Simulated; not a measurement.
SnSe2 placed in the structure of CrSi2 (space group No. 139) was put through the program (plane waves). The cell was relaxed beforehand with r2SCAN+rVV10.

The cell given to it:
```
CELL_PARAMETERS angstrom
-2.01784 2.01784 4.97335
2.01784 -2.01784 4.97335
2.01784 2.01784 -4.97335
ATOMIC_POSITIONS crystal
Sn 0.00000 0.00000 0.00000
Se 0.62081 0.62081 0.00000
Se 0.37919 0.37919 0.00000
```

The output, standing remarks left out:
```
scf.n_extra_bands = 4 over 23 filled bands (N_el = 46.0): the run solves 27 bands
Functional definition: r2SCAN+rVV10
Crystal: 3 atoms, lattice volume = 81.000 Å³
Basis set: ecut = 500 eV, 2083 PW (Γ), FFT grids on a1+a3, a2+a3, a3
Bands: 27, of which v1, the nominal top of the filled ones, is band 23 counted from 1 (22 counted from 0)
Symmetry: 16 space group operations
Space group: I4/mmm (ITA 139)
k-points: 102 of 1000
rVV10 density: all electrons in the spheres
preconditioner: auto → Resta (q_TF=auto, 2.483 Å⁻¹)  ε∞=4.4  [σ=0.030 eV  ℏωp=16.5 eV]
SCF 1 converged in 7 iterations: F = -16990.597839 eV  dr2 = 1.69e-8
NSCF: frozen V_eff on 9 k-points
Free energy (F): -16990.597839 eV
Internal energy: -16990.597379 eV  (E = F + TS)
E sigma→0 (E₀):  -16990.597609 eV
Entropy (-TS):   -0.000460 eV (-0.153 meV/atom)
Fermi energy:    8.230018 eV
--- Forces (eV/Å), atoms counted from 1 ---
  atom   1  Sn      0.00000      0.00000      0.00000
  atom   2  Se      0.00000      0.00000    -0.00172
  atom   3  Se      0.00000      0.00000      0.00172
--- Stress (GPa, compression-positive) ---
        0.014490       0.000000       0.000000
        0.000000       0.014490       0.000000
        0.000000       0.000000       0.044090
  P = ⅓ Tr σ = 0.0244 GPa (0.244 kbar)
--- Band table (eV; the first three rows and the last of 102) ---
  k-point 0: bands = […, 2.4164, 3.0597, 4.8735, 4.8735, 7.2119, 7.2119, 8.1058, 12.8989, 12.9554, 13.4579]
  k-point 1: bands = […, 1.9750, 2.8916, 4.6256, 5.9281, 6.4916, 6.9911, 9.0492, 11.9130, 12.7635, 12.9081]
  k-point 2: bands = […, 1.2070, 3.1380, 4.0589, 5.9106, 6.4957, 7.1372, 9.9951, 10.1162, 12.8388, 12.8948]
  k-point 101: bands = […, 2.0336, 4.4492, 4.4492, 5.1352, 8.1828, 8.1828, 8.7372, 10.3232, 12.2138, 13.4923]
```

bands.tsv, columns around the gap (it counts bands from 0):
```tsv
# k_distance	band_18	band_19	band_20	band_21	band_22	band_23	band_24	band_25	band_26
# fermi_ev = 8.230018
# [0, 0, 0] at k_distance = 0.000000
# [0, 0, 0.5] at k_distance = 1.100901
# [0.25, 0.25, 0.25] at k_distance = 1.416743
# [0, 0.5, 0] at k_distance = 2.195198
# [0.5, 0.5, -0.5] at k_distance = 3.035285
# [0.2911543553, 0.7088456447, -0.2911543553] at k_distance = 3.685593
# [-0.2911543553, 0.2911543553, 0.2911543553] at k_distance = 4.367291
# [-0.0823087105, 0.0823087105, 0.5] at k_distance = 5.017599
# [0.5, 0.5, -0.0823087105] at k_distance = 5.699297
# levels_relative_to = fermi_ev
0.000	-5.170	-3.356	-3.356	-1.018	-1.018	-0.124	4.669	4.725	5.228
1.101	-5.819	-5.319	-4.035	-2.708	-1.239	0.050	3.355	3.711	5.394
1.417	-5.603	-5.603	-4.297	-2.006	-2.006	1.132	2.013	4.659	4.659
2.195	-4.927	-2.656	-2.588	-0.365	-0.286	0.833	1.642	2.009	4.309
3.035	-3.781	-3.781	-3.095	-0.047	-0.047	0.507	2.093	3.984	5.262
3.686	-4.139	-3.135	-2.763	-0.840	-0.228	1.485	1.881	2.256	4.534
4.367	-4.139	-3.135	-2.763	-0.840	-0.228	1.485	1.881	2.256	4.534
5.018	-5.718	-4.366	-3.979	-2.747	-1.175	0.403	3.255	3.791	4.713
5.699	-5.718	-4.366	-3.979	-2.747	-1.175	0.403	3.255	3.791	4.713
```
In order the rows are Γ, X, P, N, M, S, S₀, R, G.

Task: Write the input file that gave this output.

Result:
```yaml
crystal:
  # lattice and atoms as above
kpoints:
  mp_grid: { grid: [10, 10, 10] }
  band_path:
    path:
      - [0.0, 0.0, 0.0]
      - [0.0, 0.0, 0.5]
      - [0.25, 0.25, 0.25]
      - [0.0, 0.5, 0.0]
      - [0.5, 0.5, -0.5]
      - [0.2911543553, 0.7088456447, -0.2911543553]
      - [-0.2911543553, 0.2911543553, 0.2911543553]
      - [-0.0823087105, 0.0823087105, 0.5]
      - [0.5, 0.5, -0.0823087105]
    npoints: 1
hamiltonian:
  xc: r2scan
  dispersion: rvv10
scf:
  occupations: { method: fermi_dirac, width: 0.03 }
  n_extra_bands: 4
output:
  forces: true
  stress: true
  eigenvalues: true
```
A single point prints forces and stress when the output block asks for them. Not every key shows in the log; this is the file that was used.

With r2SCAN+rVV10 the bands overlap by 0.08 eV (counted from 1, band 23 peaks at M and band 24 bottoms out at Γ): no gap.

Command: `dft run input.yaml --threads 2 --pin off --max-ram 29491MiB --backend cpu --events-out ev --progress --plain --runs-dir out`. It took 14 s on 2 threads of AMD EPYC 7R13 Processor (Zen 3), with other jobs on the host; peak host memory 0.94 GiB.

All values are calculated for a non-magnetic cell, which may be hypothetical.

No spin-orbit coupling is included; it can move band edges with weight on the heavy atoms by tenths of an eV.

Where bands overlap, v1 and c1 are numbered by the electron count and aren't everywhere filled or empty.

Gaps or overlaps of about a tenth of an eV are at the limit of these meshes: between the points read a gap can be smaller or closed.
